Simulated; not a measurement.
A single-point calculation of rocksalt SnS with the program, at the level HSE06. The cell was relaxed with r2SCAN and then strained (epitaxial -1.0 % in the xy plane, free normal strain +0.22 %), with the atoms relaxed again with r2SCAN; k points keep the names of the unstrained zone.

input.yaml:
```yaml
crystal:
  lattice:
    - [0.0, 2.8745295681, 2.9098739582]
    - [2.8745295681, 0.0, 2.9098739582]
    - [2.8745295681, 2.8745295681, 0.0]
  atoms:
    - { symbol: Sn, position: [0.0, 0.0, 0.0] }
    - { symbol: S, position: [0.5, 0.5, 0.5] }
kpoints:
  mp_grid: { grid: [6, 6, 6] }
  band_path:
    path:
      - [0.0, 0.0, 0.0]
      - [0.5, 0.0, 0.5]
      - [0.625, 0.25, 0.625]
      - [0.375, 0.375, 0.75]
      - [0.5, 0.5, 0.5]
      - [0.5, 0.25, 0.75]
      - [0.5, 0.475, 0.525]
      - [0.054932, 0.062174, -0.476318]
      - [-0.051514, 0.010986, 0.469971]
    npoints: 1
hamiltonian:
  xc: hse06
scf:
  occupations: { method: fermi_dirac, width: 0.02 }
  n_extra_bands: 4
output:
  forces: true
  stress: true
  eigenvalues: true
```

It took 40 s on 1 × NVIDIA H100 80GB HBM3 with 2 threads of AMD EPYC 7R13 Processor (Zen 3), with other jobs on the host, load about 3.4 per core; peak host memory 2.3 GiB.

What the program printed (shortened):
```
Pseudopotential: Sn, paw, valence charge 14, recommended cutoff 420 eV (normal)
Pseudopotential: S, paw, valence charge 6, recommended cutoff 420 eV (normal)
Functional definition: HSE06
Crystal: 2 atoms, lattice volume = 48.088 Å³
Basis set: ecut = 420 eV, 941 PW (Γ)
Bands: 14, of which v1, the nominal top of the filled ones, is band 10 counted from 1 (9 counted from 0)
Symmetry: 16 space group operations
Space group: I4/mmm (ITA 139)
k-points: 30 of 216
[warm-up without exact exchange]
SCF iter   1: HF=-6927.103307 eV  Δρ=1.40e-3  dr2=1.26e-3
SCF iter   2: HF=-6927.103549 eV  Δρ=5.67e-4  dr2=1.99e-4
SCF iter   3: HF=-6927.103542 eV  Δρ=6.86e-5  dr2=1.20e-6
SCF 1 stopped early in 3 iterations: F = -6927.103543 eV  dr2 = 1.20e-6
[exact exchange on]
Exchange kernel: α = 0.2500, screened, ω = 0.2079 Å⁻¹, Wigner–Seitz truncation, v(0) = 1046.7114 eV·Å³, q-mesh 6×6×6
SCF iter   1: HF=-6931.584877 eV  Δρ=4.73e-3  dr2=9.14e-3
SCF iter   2: HF=-6931.581577 eV  Δρ=1.81e-3  dr2=1.59e-3
SCF iter   3: HF=-6931.585534 eV  Δρ=1.00e-3  dr2=7.28e-4
SCF iter   4: HF=-6931.585292 eV  Δρ=1.06e-4  dr2=1.61e-5
SCF iter   5: HF=-6931.585343 eV  Δρ=1.07e-4  dr2=1.12e-5
SCF iter   6: HF=-6931.585340 eV  Δρ=2.20e-5  dr2=1.09e-6
SCF 2 stopped early in 6 iterations: F = -6931.585340 eV  dr2 = 1.09e-6
hybrid outer 1: dexx = +4.546e-3 eV, tail = 4.25e-5 eV
SCF iter   1: HF=-6931.585137 eV  Δρ=2.12e-5  dr2=2.21e-7
SCF iter   2: HF=-6931.585138 eV  Δρ=1.30e-5  dr2=3.86e-8
SCF iter   3: HF=-6931.585138 eV  Δρ=5.99e-6  dr2=6.72e-9
SCF 3 converged in 3 iterations: F = -6931.585138 eV  dr2 = 6.72e-9
hybrid outer 2: dexx = +2.454e-7 eV, tail = 2.21e-8 eV, Δε = 4.05e-3 eV
Free energy (F): -6931.585138 eV
Fermi energy:    9.254813 eV
--- Stress (GPa, compression-positive) ---
        1.168914       0.000000       0.000000
        0.000000       1.168914       0.000000
        0.000000       0.000000      -0.422670
  P = ⅓ Tr σ = 0.6384 GPa (6.384 kbar)
```

The file bands.tsv (bands near the Fermi energy, numbered from 0, rounded):
```tsv
# k_distance	band_5	band_6	band_7	band_8	band_9	band_10	band_11	band_12	band_13
# fermi_ev = 9.254816
# [0, 0, 0] at k_distance = 0.000000
# [0.5, 0, 0.5] at k_distance = 1.092907
# [0.625, 0.25, 0.625] at k_distance = 1.476968
# [0.375, 0.375, 0.75] at k_distance = 2.144886
# [0.5, 0.5, 0.5] at k_distance = 2.808744
# [0.5, 0.25, 0.75] at k_distance = 3.576866
# [0.5, 0.475, 0.525] at k_distance = 4.268177
# [0.054932, 0.062174, -0.476318] at k_distance = 5.824342
# [-0.051514, 0.010986, 0.469971] at k_distance = 7.712971
# levels_relative_to = fermi_ev
0.000	-16.395	-5.715	-3.731	-3.731	-3.610	4.889	5.195	5.195	5.891
1.093	-14.738	-7.347	-6.980	-5.319	-5.167	2.790	5.640	5.941	5.942
1.477	-14.756	-8.503	-6.873	-4.712	-3.488	3.056	3.808	5.240	5.709
2.145	-14.790	-8.532	-6.830	-4.678	-3.396	3.100	3.812	5.083	5.790
2.809	-15.154	-9.893	-3.475	-3.453	-0.267	0.267	1.239	1.309	8.520
3.577	-14.731	-8.356	-6.442	-6.406	-1.791	1.686	4.465	4.578	7.927
4.268	-15.144	-9.871	-3.608	-3.496	-0.136	-0.073	1.346	1.642	8.439
5.824	-15.140	-9.846	-3.746	-3.498	-0.241	-0.036	1.392	1.857	8.368
7.713	-15.141	-9.843	-3.721	-3.515	-0.262	-0.054	1.340	1.941	8.348
```
In order the rows are Γ, X, U, K, L, W, (1/2, 0.475, 0.525), (0.055, 0.062, -0.476), (-0.052, 0.011, 0.470).

HSE06 shows no clear gap: PBE's bands cross or nearly cross beside k = (1/2, 0.475, 0.525), and the 0.06 eV read at that one point says little, since a crossing moves with the functional. Edges are sought over the mesh and the listed points. With the atoms held, the mean pressure is +0.6 GPa (compression positive). (The program warns that its thresholds are loose for a hybrid's stress.)

No spin polarisation and no zero-point or thermal motion; the cell was built from a prototype and may be hypothetical.

No spin-orbit coupling is included; it can move band edges with weight on the heavy atoms by tenths of an eV.

The meshes of the hybrids are coarse, so their gaps aren't converged to the digits shown.
